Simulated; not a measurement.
**Ordered cells of (B,Al)Sb on the zincblende lattice**

Small ordered supercells, each relaxed with r2SCAN in a PAW code; x is the share of Al. They stand for particular orderings, not for the random alloy. Computed values alone, no measurements; non-magnetic cells, some hypothetical.

- AlB₃Sb₄ (I-42m, 8 atoms): space group I-42m (No. 121), tetragonal; conventional cell a = 5.509 Å, c = 10.940 Å, 20.75 Å³ an atom. Around B lie 4 Sb at 2.34 Å; around Sb lie 3 B at 2.29–2.34 Å and 1 Al at 2.58 Å; around B lie 4 Sb at 2.29 Å; around Al lie 4 Sb at 2.58 Å.
- AlB₂Sb₃ (Imm2, 6 atoms): space group Imm2 (No. 44), orthorhombic; conventional cell a = 3.894 Å, b = 11.809 Å, c = 5.625 Å, 21.56 Å³ an atom. Around B lie 4 Sb at 2.29–2.34 Å; around Sb lie 3 B at 2.29–2.34 Å and 1 Al at 2.65 Å; around Al lie 4 Sb at 2.59–2.65 Å; around Sb lie 2 B at 2.31 Å and 2 Al at 2.59 Å.
- AlBSb₂ (I-42d, 8 atoms): the symmetry is I-42d (No. 122, tetragonal); a = 5.783 Å, c = 11.158 Å in the conventional setting, 23.32 Å³ an atom. B has 4 Sb at 2.32 Å; Sb has 2 B at 2.32 Å and 2 Al at 2.66 Å; Al has 4 Sb at 2.66 Å.
- Al₂BSb₃ (Imm2, 6 atoms): space group Imm2 (No. 44), orthorhombic; a = 4.111 Å, b = 12.466 Å, c = 5.946 Å in the conventional setting, 25.39 Å³ an atom. Around B lie 4 Sb at 2.29–2.41 Å; around Sb lie 2 B at 2.41 Å and 2 Al at 2.68 Å; around Al lie 4 Sb at 2.64–2.68 Å; around Sb lie 1 B at 2.29 Å and 3 Al at 2.64–2.67 Å.
- Al₃BSb₄ (Amm2, 8 atoms): it is orthorhombic, Amm2 (No. 38); conventional cell a = 4.198 Å, b = 8.447 Å, c = 11.989 Å, 26.57 Å³ an atom. B has 4 Sb at 2.36–2.48 Å; Al has 4 Sb at 2.59–2.71 Å; Al has 4 Sb at 2.59–2.66 Å; Sb has 2 B at 2.48 Å and 2 Al at 2.71 Å; Sb has 1 B at 2.36 Å and 3 Al at 2.65–2.66 Å; Sb has 4 Al at 2.59 Å.
- Al₃BSb₄ (Pmm2, 8 atoms): the symmetry is Pmm2 (No. 25, orthorhombic); conventional cell a = 4.181 Å, b = 8.432 Å, c = 5.994 Å, 26.42 Å³ an atom. B is surrounded by 4 Sb at 2.32–2.43 Å; Sb is surrounded by 2 B at 2.43 Å and 2 Al at 2.66 Å; Al is surrounded by 4 Sb at 2.64–2.66 Å; Sb is surrounded by 1 B at 2.32 Å and 3 Al at 2.65–2.71 Å; Al is surrounded by 4 Sb at 2.64–2.71 Å; Sb is surrounded by 4 Al at 2.64 Å.

d is direct, i indirect.
```json
{"cell": "AlB3Sb4 (I-42m, 8 atoms)", "x": "0.250", "volume (Å³/atom)": "20.75", "gap, PBE (eV)": "0.32 d (Γ)", "gap, r2SCAN (eV)": "0.44 d (Γ)", "gap, HSE06 (eV)": "0.83 d (Γ)"}
{"cell": "AlB2Sb3 (Imm2, 6 atoms)", "x": "0.333", "volume (Å³/atom)": "21.56", "gap, PBE (eV)": "0.26 i (Γ → G₀–X (0.50))", "gap, r2SCAN (eV)": "0.41 i (Γ → G₀–X (0.51))", "gap, HSE06 (eV)": "0.78 i (Γ → G₀–X (0.51))"}
{"cell": "AlBSb2 (I-42d, 8 atoms)", "x": "0.500", "volume (Å³/atom)": "23.32", "gap, PBE (eV)": "0.65 i (Γ → Γ–M (0.30))", "gap, r2SCAN (eV)": "0.85 i (Γ → Γ–M (0.29))", "gap, HSE06 (eV)": "1.14 i (Γ → Γ–M (0.29))"}
{"cell": "Al2BSb3 (Imm2, 6 atoms)", "x": "0.667", "volume (Å³/atom)": "25.39", "gap, PBE (eV)": "0.21 i (Γ → G₀–X (0.10))", "gap, r2SCAN (eV)": "0.37 i (Γ → (1/3, 0.336, -0.336))", "gap, HSE06 (eV)": "0.76 i (Γ → (1/3, 0.336, -0.336))"}
{"cell": "Al3BSb4 (Amm2, 8 atoms)", "x": "0.750", "volume (Å³/atom)": "26.57", "gap, PBE (eV)": "0", "gap, r2SCAN (eV)": "0.03 d (Γ)", "gap, HSE06 (eV)": "0.41 d (Γ)"}
{"cell": "Al3BSb4 (Pmm2, 8 atoms)", "x": "0.750", "volume (Å³/atom)": "26.42", "gap, PBE (eV)": "0.29 i (Γ → Z)", "gap, r2SCAN (eV)": "0.48 i (Γ → Z)", "gap, HSE06 (eV)": "0.86 i (Γ → Z)"}
```

Problem. Which of the orderings at x = 0.750 has the lowest r2SCAN energy?

Solution. Al₃BSb₄ (Pmm2, 8 atoms); above it Al₃BSb₄ (Amm2, 8 atoms) by 35 meV an atom.

No spin-orbit coupling is included; it can move band edges with weight on the heavy atoms by tenths of an eV.

Where an edge lies off the special points, it is a point of the mesh or the k point where a search put PBE's edge or least direct gap, reused for the other functionals, whose own edges may lie a little apart; PBE's own value is read along its path and can be a few hundredths of an eV high.

Gaps or overlaps of about a tenth of an eV are at the limit of these meshes: between the points read a gap can be smaller or closed.

The meshes of the hybrids are coarse, so their gaps aren't converged to the digits shown.

Wall time of the runs with 6 to 8 atoms in the input: PBE band structure (6 runs), 6.5 to 28 s each; r2SCAN single point (6 runs), 6.5 to 36 s each; PBE relaxation (6 runs), 19 s to 2 min each; r2SCAN relaxation (6 runs), 32 s to 2.5 min each; HSE06 single point (6 runs), 73 s to 5.6 min each. They ran on 4 threads of various AMD EPYC, Arm Neoverse and Intel Xeon processors. Launch command: `dft run input.yaml --threads 4 --pin off --max-ram 6451MiB --backend cpu --events-out ev --progress --plain --runs-dir out`. The times give a sense of scale, and aren't a controlled comparison. The hosts were shared, and the program was a development build.
